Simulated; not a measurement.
# Ti₅Ge₃ — 47Ti nuclear quadrupole resonance

Cell: a COD entry, ions relaxed with PBE at fixed cell.

```cif
data_Ti5Ge3
_symmetry_space_group_name_H-M 'P6_3/mcm'
_symmetry_Int_Tables_number 193
_cell_length_a 7.5370
_cell_length_b 7.5370
_cell_length_c 5.2230
_cell_angle_alpha 90.000
_cell_angle_beta 90.000
_cell_angle_gamma 120.000
loop_
_atom_site_label
_atom_site_type_symbol
_atom_site_symmetry_multiplicity
_atom_site_Wyckoff_symbol
_atom_site_fract_x
_atom_site_fract_y
_atom_site_fract_z
Ti1 Ti 4 d 0.3333 0.6667 0.0000
Ti5 Ti 6 g 0.2498 0.0000 0.2500
Ge Ge 6 g 0.6101 0.0000 0.2500
```

One atom of each set is listed.

All values are calculated (DFT, r2SCAN, plane waves and PAW (field gradients read without the response of the frozen cores, which leaves them typically 4 to 6 % off), scalar-relativistic, 500 eV cutoff, Γ-centred 5×5×7 k-points, Fermi–Dirac smearing 0.05 eV), not measured.

47Ti: I = 5/2, Q = 302.0 mb (year-2017 value). Static lattice, zero field.

Problem. Predict the zero-field 47Ti lines of each site.

Solution. For I = 5/2 and η = 0 the lines are 3|C_Q|/20 and twice that; η pulls their ratio below 2.

| site | atoms | V_zz (10²¹ V/m²) | C_Q (MHz) | η | line frequencies (MHz) |
| --- | --- | --- | --- | --- | --- |
| Ti1 | 4 | -1.61 | -11.8 | 0.00 | 1.77, 3.54 |
| Ti5 | 6 | -3.72 | -27.2 | 0.03 | 4.08, 8.15 |

Problem. And for ⁴⁹Ti (I = 7/2, Q = 247.0 mb) on Ti5?

Solution. C_Q scales with Q to -22.2 MHz, with lines at 1.59, 3.17, 4.76 MHz.

An axis of threefold or higher order runs through Ti1, so V_zz lies along it and η is zero.

With no gap above 0.1 eV, as in a metal, the gradients converge slowly in k; expect changes of a tenth or more on a denser mesh.

The run took 30 s of wall time (30 s of CPU time) and 1.5 GiB at its peak, on 1 thread of AMD EPYC 9R45 (Zen 5) (x86_64; 16 cores open to the job, memory cap 3.0 GiB, no GPU), a shared host with a load of 0.2 a core.
